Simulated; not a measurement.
Energy ranking of MgZrH4 structures

All numbers below come from DFT PBE, scalar-relativistic, plane waves, PAW. All cells share a 420 eV cutoff and Γ-centred k meshes spaced at most about 0.3 Å⁻¹ (about 0.25 or finer for metals, 2π included). No spin polarisation.

The zero of energy is the elements' standard structures at the same level (H₂ as a molecule); no fitted shifts are applied.

These are static total energies at zero pressure. Larger cells and other orderings weren't all tried, so the list isn't exhaustive. With hydrogen, zero-point motion can shift formation energies by some tens of meV/atom.

Invented guesses were relaxed alike, and ends that match in structure were merged. ΔE counts from the first row. Coordination counts H atoms around Mg and Zr (those within 1.25 times the shortest such distance or 1.15 times the sum of covalent radii). The ends were matched against large subsets of the Crystallography Open Database and the Materials Project, so a missing match doesn't prove that a structure is unreported.

```csv
#,reached from,type and space group,atoms,Å³/atom,coordination,ΔE (meV/atom),gap on mesh (eV),in databases
1,"VBiO4 type (C2), changed on relaxing",P4/mmm (No. 123),6,8.9,"Mg 8, Zr 8",0,0.00,no match
2,GdAlNi4 type (Cmmm),Cmmm (No. 65),6,9.6,"Mg 2, Zr 8",149,0.00,no match
3,random cell,P3m1 (No. 156),6,9.5,"Mg 5, Zr 10",179,0.00,no match
4,"perovskite family, Dion-Jacobson layers, n = 1",P4/mmm (No. 123),6,10.3,"Mg 4, Zr 8",667,0.00,no match
```

The lowest: Space group P4/mmm (No. 123), tetragonal, a = 3.306 Å, c = 4.908 Å. Mg has 8 H at 2.05 Å, 4 Mg at 3.31 Å and 8 Zr at 3.39 Å; around Zr lie 8 H at 2.07 Å, 4 Zr at 3.31 Å and 8 Mg at 3.39 Å; around H lie 2 Mg at 2.05 Å, 2 Zr at 2.07 Å and 6 H at 2.34–2.48 Å. Its energy over the elements is −0.35 eV/atom. Whether it is stable depends on the other phases of the system, which aren't compared here. An observed structure of this formula, if there is one, may be missing.

```cif
data_structure
_symmetry_space_group_name_H-M 'P4/mmm'
_symmetry_Int_Tables_number 123
_cell_length_a 3.3058
_cell_length_b 3.3058
_cell_length_c 4.9077
_cell_angle_alpha 90.000
_cell_angle_beta 90.000
_cell_angle_gamma 90.000
_cell_volume 53.63
loop_
_atom_site_label
_atom_site_type_symbol
_atom_site_symmetry_multiplicity
_atom_site_Wyckoff_symbol
_atom_site_fract_x
_atom_site_fract_y
_atom_site_fract_z
_atom_site_occupancy
Mg1 Mg 1 a 0.00000 0.00000 0.00000 1
Zr1 Zr 1 d 0.50000 0.50000 0.50000 1
H1 H 4 i 0.50000 0.00000 0.24775 1
```

The second: Space group Cmmm (No. 65), orthorhombic, a = 5.710 Å, b = 5.816 Å, c = 3.455 Å. Around Mg lie 2 H at 1.86 Å, 8 H at 2.67 Å, 4 H at 3.07 Å and 8 Zr at 3.34–3.38 Å; around Zr lie 8 H at 1.99–2.04 Å and 8 Mg at 3.34–3.38 Å; H on a site of symmetry 2mm is surrounded by 1 Mg at 1.86 Å, 1 H at 1.99 Å, 2 Zr at 1.99 Å and 4 H at 2.30 Å; around H on a site of symmetry 2/m lie 2 Zr at 2.04 Å and 4 H at 2.30 Å. Counting H atoms around Mg and Zr, the first has Mg 8, Zr 8 and the second has Mg 2, Zr 8. Cells relaxed within their symmetry can be saddle points.

```cif
data_structure
_symmetry_space_group_name_H-M 'Cmmm'
_symmetry_Int_Tables_number 65
_cell_length_a 5.7097
_cell_length_b 5.8162
_cell_length_c 3.4547
_cell_angle_alpha 90.000
_cell_angle_beta 90.000
_cell_angle_gamma 90.000
_cell_volume 114.73
loop_
_atom_site_label
_atom_site_type_symbol
_atom_site_symmetry_multiplicity
_atom_site_Wyckoff_symbol
_atom_site_fract_x
_atom_site_fract_y
_atom_site_fract_z
_atom_site_occupancy
Mg1 Mg 2 b 0.50000 0.00000 0.00000 1
Zr1 Zr 2 d 0.00000 0.00000 0.50000 1
H1 H 4 g 0.17461 0.00000 0.00000 1
H2 H 4 f 0.25000 0.75000 0.50000 1
```

Some candidate types were left out of the draw beforehand, so a known form may be missing.
